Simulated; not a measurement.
Theory: DFT PBE, scalar-relativistic, plane waves, PAW. Settings: cutoff 420 eV, Γ-centred meshes spaced at most about 0.3 Å⁻¹, and about 0.25 Å⁻¹ or finer for metals (2π included), Gaussian smearing. Collinear spin in cells that started with moments and kept them past the coarse steps, no spin elsewhere.

Energies over the elements count from the elements' standard structures at the same level, with no fitted energy shifts.

A relaxed structure of ScS has 16.87 Å³/atom, −1.49 eV/atom against the elements, no gap on its mesh:

```cif
data_structure
_symmetry_space_group_name_H-M 'P 1'
_symmetry_Int_Tables_number 1
_cell_length_a 3.2315
_cell_length_b 3.2315
_cell_length_c 3.2315
_cell_angle_alpha 90.000
_cell_angle_beta 90.000
_cell_angle_gamma 90.000
_cell_volume 33.75
loop_
_atom_site_label
_atom_site_type_symbol
_atom_site_fract_x
_atom_site_fract_y
_atom_site_fract_z
_atom_site_occupancy
Sc1 Sc 0.50000 0.50000 0.50000 1
S1 S 0.00000 0.00000 0.00000 1
```

Question: Predict cell, energy and gap of EuS with the same space group and Wyckoff sites.

Answer: EuS has a = 3.576 Å: 22.86 Å³/atom, −1.85 eV/atom against the elements, no gap on its mesh, a net moment of 3.50 μB/atom. The volume per atom changes by +35.5 % and the formation energy by -0.36 eV/atom (from unrounded values). The moments change too, so the valence or magnetic state isn't the same. Covalent radii: Sc 1.70 Å, Eu 1.98 Å; electronegativities 1.36 and 1.20. The cell follows the size of the atom. Eu is surrounded by 8 S at 3.10 Å and 6 Eu at 3.58 Å; S has 8 Eu at 3.10 Å and 6 S at 3.58 Å.

```
Eu S
1.0
     3.57597    0.00000    0.00000
     0.00000    3.57597    0.00000
     0.00000    0.00000    3.57597
Eu S
1 1
Direct
  0.50000 0.50000 0.50000
  0.00000 0.00000 0.00000
```

The two cells were relaxed from separate starts that ended on the same group and sites; neither need be the stable form of its compound. In such compounds of Eu a zero gap at this level may well be an artefact, since no Hubbard U is applied. In ScS Pm-3m an odd number of electrons in the primitive cell allows no gap without spin; a larger cell or a magnetic state could open one. A magnetic state wasn't ruled out in cells without spin, among them ScS Pm-3m. The reference form of S is held partly by dispersion forces, which this level lacks. Another magnetic order may lie lower. Cells relaxed within their symmetry can be saddle points.

Time and hardware: of two of the runs behind this (PBE cell relaxation; inputs of 2 atoms), the shorter took 25 s of wall time and the longer 46 s, on one thread of Arm Neoverse V1. Launch command: `dft run input.yaml --threads 1 --pin off --max-ram 2048MiB --backend cpu --events-out ev --progress --plain --runs-dir out`. The hosts were shared, and the program was a development build.
